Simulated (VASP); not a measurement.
CdTe (strained zincblende): a PBE single-point calculation in VASP

INCAR

```
NSW = 0
ENCUT = 520
LASPH = .TRUE.
EDIFF = 1E-7
SIGMA = 0.02
GGA = PE
LCHARG = .FALSE.
ISIF = 2
PREC = Accurate
LREAL = .FALSE.
NBANDS = 16
NELM = 120
ISMEAR = -1
IBRION = -1
LWAVE = .FALSE.
```

KPOINTS

```
KPOINTS created by Atomic Simulation Environment
0
Gamma
6 6 6
0 0 0
```

KPOINTS_OPT

```
special points
6
Reciprocal
0.0000000000 0.0000000000 0.0000000000 1
-0.5000000000 -0.5000000000 0.0000000000 1
-0.3750000000 -0.3750000000 0.2500000000 1
-0.3750000000 0.0000000000 0.3750000000 1
0.0000000000 0.0000000000 0.5000000000 1
-0.5000000000 -0.2500000000 0.2500000000 1
```

POSCAR

```
Cd Te
 1.0000000000000000
    -0.0795542853000000    3.2659999331999998    3.2659999331999998
     3.2659999331999998   -0.0795542853000000    3.2659999331999998
     3.2659999331999998    3.2659999331999998   -0.0795542853000000
 Cd  Te
   1   1
Cartesian
 -0.0151044151085499 -0.0151044151085499 -0.0151044151085499
  1.6282158103835500  1.6282158103835500  1.6282158103835500
```

VASP ran with the recommended PBE PAW datasets (18 valence electrons in the cell).

Command

```
mpirun -np 1 vasp_std
```

OSZICAR

```
N       E                     dE             d eps       ncg     rms          rms(c)
DAV:   1     0.101076286958E+03    0.10108E+03   -0.83647E+03  1032   0.975E+02
DAV:   2    -0.130306191749E+01   -0.10238E+03   -0.97163E+02  1248   0.235E+02
DAV:   3    -0.500146928587E+01   -0.36984E+01   -0.36941E+01  1280   0.463E+01
DAV:   4    -0.503717328439E+01   -0.35704E-01   -0.35703E-01  1568   0.392E+00
DAV:   5    -0.503726416353E+01   -0.90879E-04   -0.90879E-04  1328   0.186E-01    0.496E+00
DAV:   6    -0.481360684649E+01    0.22366E+00   -0.37991E-01  1192   0.701E+00    0.416E+00
DAV:   7    -0.479817576593E+01    0.15431E-01   -0.10325E-01  1216   0.204E+00    0.163E+00
DAV:   8    -0.479915091505E+01   -0.97515E-03   -0.99826E-03  1144   0.111E+00    0.449E-01
DAV:   9    -0.479950844608E+01   -0.35753E-03   -0.98522E-04  1216   0.312E-01    0.966E-02
DAV:  10    -0.479956565539E+01   -0.57209E-04   -0.10998E-04  1296   0.101E-01    0.549E-02
DAV:  11    -0.479960866852E+01   -0.43013E-04   -0.82852E-05  1200   0.536E-02    0.373E-02
DAV:  12    -0.479960771648E+01    0.95204E-06   -0.31775E-06  1280   0.129E-02    0.214E-02
DAV:  13    -0.479960755704E+01    0.15944E-06   -0.78192E-07  1280   0.403E-03    0.113E-02
DAV:  14    -0.479960766660E+01   -0.10956E-06   -0.63242E-07  1216   0.428E-03    0.588E-03
DAV:  15    -0.479960771220E+01   -0.45602E-07   -0.48194E-08  1048   0.184E-03
   1 F= -.47996077E+01 E0= -.47996077E+01  d E =-.180474E-07
       N       E                     dE             ncg
DAV:   1     0.849872799857E+03   -0.24465E+04      192
DAV:   2     0.232824225722E+03   -0.61705E+03      248
DAV:   3     0.211337358601E+03   -0.21487E+02      232
DAV:   4     0.211136634599E+03   -0.20072E+00      312
DAV:   5     0.211134895348E+03   -0.17393E-02      240
DAV:   6     0.211134824598E+03   -0.70749E-04      312
DAV:   7     0.211134821085E+03   -0.35137E-05      184
DAV:   8     0.211134820862E+03   -0.22228E-06      240
DAV:   9     0.211134820848E+03   -0.14592E-07      200
```

From OUTCAR

```
k-points           NKPTS =     32   k-points in BZ     NKDIM =     32   number of bands    NBANDS=     16

   NELECT =      18.0000    total number of electrons

   dimension x,y,z NGX =    36 NGY =   36 NGZ =   36
   dimension x,y,z NGXF=    72 NGYF=   72 NGZF=   72

  energy-cutoff  :      520.00
  volume of cell :       72.22
      direct lattice vectors                 reciprocal lattice vectors
    -0.079554285  3.265999933  3.265999933    -0.147609426  0.151294712  0.151294712
     3.265999933 -0.079554285  3.265999933     0.151294712 -0.147609426  0.151294712
     3.265999933  3.265999933 -0.079554285     0.151294712  0.151294712 -0.147609426

 k-points in reciprocal lattice and weights: KPOINTS created by Atomic Simulation Env
   0.00000000  0.00000000  0.00000000       0.005
   0.16666667  0.00000000  0.00000000       0.028
   0.33333333  0.00000000  0.00000000       0.028
   0.50000000  0.00000000 -0.00000000       0.014
   0.16666667  0.16666667 -0.00000000       0.028
   0.33333333  0.16666667 -0.00000000       0.056
   0.50000000  0.16666667 -0.00000000       0.056
  -0.33333333  0.16666667 -0.00000000       0.056
   ...

 E-fermi :   2.1699

 k-point     1 :       0.0000    0.0000    0.0000
  band No.  band energies     occupation
      1      -9.0182      2.00000
      2      -6.2745      2.00000
      3      -6.2745      2.00000
      4      -6.2709      2.00000
      5      -6.0558      2.00000
      6      -6.0558      2.00000
      7       1.7767      2.00000
      8       1.7767      2.00000
      9       1.9191      1.99999
     10       2.4206      0.00001
     11       6.3694      0.00000
     12       6.3694      0.00000
     13       6.6924      0.00000
     14       9.2217      0.00000
     15      11.0820      0.00000
     16      11.0820      0.00000

 k-point     2 :       0.1667    0.0000    0.0000
  band No.  band energies     occupation
      1      -8.9331      2.00000
      2      -6.2587      2.00000
      3      -6.2573      2.00000
      4      -6.1975      2.00000
      5      -6.0574      2.00000
      6      -6.0557      2.00000
      7       0.1252      2.00000
      8       1.5836      2.00000
      9       1.7209      2.00000
     10       3.5537      0.00000
     11       6.4878      0.00000
     12       6.7012      0.00000
     13       6.9443      0.00000
     14      10.1697      0.00000
     15      10.2111      0.00000
     16      10.4188      0.00000

 k-point     3 :       0.3333    0.0000    0.0000
  band No.  band energies     occupation
      1      -8.7634      2.00000
      2      -6.2322      2.00000
      3      -6.2306      2.00000
      4      -6.0561      2.00000
      5      -6.0512      2.00000
      6      -5.9583      2.00000
      7      -1.5521      2.00000
      8       1.2556      2.00000
      9       1.3858      2.00000
     10       3.7400      0.00000
     11       7.0550      0.00000
     12       7.1282      0.00000
     13       7.9026      0.00000
     14       9.9405      0.00000
     15      10.4517      0.00000
     16      10.8686      0.00000

 k-point     4 :       0.5000    0.0000   -0.0000
  band No.  band energies     occupation
      1      -8.6800      2.00000
      2      -6.2224      2.00000
      3      -6.2192      2.00000
      4      -6.0526      2.00000
      5      -6.0454      2.00000
      6      -5.7624      2.00000
      7      -2.2898      2.00000
      8       1.1118      2.00000
      9       1.2390      2.00000
     10       3.6592      0.00000
     11       7.0628      0.00000
     12       7.1104      0.00000
     13       8.8382      0.00000
     14      10.2487      0.00000
     15      11.6870      0.00000
     16      12.0691      0.00000

 k-point     5 :       0.1667    0.1667   -0.0000
  band No.  band energies     occupation
      1      -8.9028      2.00000
      2      -6.2425      2.00000
      3      -6.2420      2.00000
      4      -6.1940      2.00000
      5      -6.0619      2.00000
      6      -6.0493      2.00000
      7       0.1266      2.00000
      8       1.2263      2.00000
      9       1.3711      2.00000
     10       4.1121      0.00000
     11       5.6280      0.00000
     12       7.2706      0.00000
     13       7.4138      0.00000
     14       9.0400      0.00000
     15      10.8846      0.00000
     16      11.3180      0.00000

 k-point     6 :       0.3333    0.1667   -0.0000
  band No.  band energies     occupation
      1      -8.7613      2.00000
      2      -6.2199      2.00000
      3      -6.2129      2.00000
      4      -6.0935      2.00000
      5      -6.0442      2.00000
      6      -5.9781      2.00000
      7      -1.1563      2.00000
      8       0.7908      2.00000
      9       1.0176      2.00000
     10       4.6098      0.00000
     11       5.8018      0.00000
     12       7.5526      0.00000
     13       7.9216      0.00000
     14       9.5815      0.00000
     15      11.4881      0.00000
     16      11.5576      0.00000

 k-point     7 :       0.5000    0.1667   -0.0000
  band No.  band energies     occupation
      1      -8.6528      2.00000
      2      -6.2074      2.00000
      3      -6.1997      2.00000
      4      -6.0705      2.00000
      5      -6.0445      2.00000
      6      -5.7361      2.00000
      7      -2.1129      2.00000
      8       0.3363      2.00000
      9       0.9331      2.00000
     10       4.5921      0.00000
     11       6.5483      0.00000
     12       7.7881      0.00000
     13       8.1776      0.00000
     14      10.5334      0.00000
     15      11.6138      0.00000
     16      12.0708      0.00000

 k-point     8 :      -0.3333    0.1667   -0.0000
  band No.  band energies     occupation
      1      -8.6822      2.00000
      2      -6.2133      2.00000
      3      -6.2068      2.00000
      4      -6.0599      2.00000
      5      -6.0555      2.00000
      6      -5.8064      2.00000
      7      -1.8738      2.00000
      8       0.2110      2.00000
      9       1.1869      2.00000
     10       4.6328      0.00000
     11       6.8450      0.00000
     12       7.4965      0.00000
     13       8.0781      0.00000
     14      10.3709      0.00000
     15      10.8197      0.00000
     16      11.9088      0.00000

 k-point     9 :      -0.1667    0.1667    0.0000
  band No.  band energies     occupation
      1      -8.8216      2.00000
      2      -6.2408      2.00000
      3      -6.2276      2.00000
      4      -6.0880      2.00000
      5      -6.0618      2.00000
      6      -6.0361      2.00000
      7      -0.7790      2.00000
      8       0.6925      2.00000
      9       1.5771      2.00000
     10       4.4022      0.00000
     11       6.5567      0.00000
     12       7.0833      0.00000
     13       7.3065      0.00000
     14       9.6729      0.00000
     15      10.6484      0.00000
     16      11.4084      0.00000

 k-point    10 :       0.3333    0.3333    0.0000
  band No.  band energies     occupation
      1      -8.6768      2.00000
      2      -6.1771      2.00000
      3      -6.1722      2.00000
      4      -6.1243      2.00000
      5      -6.0361      2.00000
      6      -5.8745      2.00000
      7      -1.4668      2.00000
      8       0.4065      2.00000
      9       0.5855      2.00000
     10       4.5498      0.00000
     11       5.0369      0.00000
     12       8.8740      0.00000
     13       9.1419      0.00000
     14       9.3262      0.00000
     15      11.9823      0.00000
     16      13.5047      0.00000

 k-point    11 :       0.5000    0.3333   -0.0000
  band No.  band energies     occupation
      1      -8.5975      2.00000
      2      -6.1692      2.00000
      3      -6.1595      2.00000
      4      -6.1083      2.00000
      5      -6.0363      2.00000
      6      -5.6721      2.00000
      7      -2.0212      2.00000
      8      -0.1586      2.00000
      9       0.4644      2.00000
     10       4.8197      0.00000
     11       5.3539      0.00000
     12       8.6508      0.00000
     13       9.4289      0.00000
     14      10.6463      0.00000
     15      12.2832      0.00000
     16      13.1132      0.00000

 k-point    12 :      -0.3333    0.3333    0.0000
  band No.  band energies     occupation
      1      -8.6009      2.00000
      2      -6.1862      2.00000
      3      -6.1744      2.00000
      4      -6.0793      2.00000
      5      -6.0495      2.00000
      6      -5.6337      2.00000
      7      -2.0462      2.00000
      8      -0.5398      2.00000
      9       0.7318      2.00000
     10       4.9902      0.00000
     11       6.7064      0.00000
     12       8.5561      0.00000
     13       8.7321      0.00000
     14       9.2033      0.00000
     15      10.8660      0.00000
     16      13.8104      0.00000

 ...

  Total        0.1013794      0.1013794      0.1013794      0.1964485      0.1964485      0.1964485
  in kB        2.2490542      2.2490542      2.2490542      4.3581161      4.3581161      4.3581161
  external PRESSURE =       2.2490542 kB  Pullay stress =       0.0000000 kB

 POSITION                                       TOTAL-FORCE (eV/Angst)
 -----------------------------------------------------------------------------------
      6.43734      6.43734      6.43734        -0.001830     -0.001830     -0.001830
      1.62822      1.62822      1.62822         0.001830      0.001830      0.001830
 -----------------------------------------------------------------------------------
    total drift:                                0.000348      0.000348      0.000348

  FREE ENERGIE OF THE ION-ELECTRON SYSTEM (eV)
  ---------------------------------------------------
  free  energy   TOTEN  =        -4.7996077122 eV

  energy  without entropy=       -4.7996076942  energy(sigma->0) =       -4.79960770
```

| Quantity | Value |
| --- | --- |
| gap between bands v and c | 0.50 eV |
| least direct gap | 0.50 eV |
| pressure | 0.2 GPa |

Band v is the last that the valence electrons fill when counted band by band, and c is the next.

The run took about 49 s on one core of a shared host (Intel Xeon Platinum 8488C) and held 0.22 GiB at most.
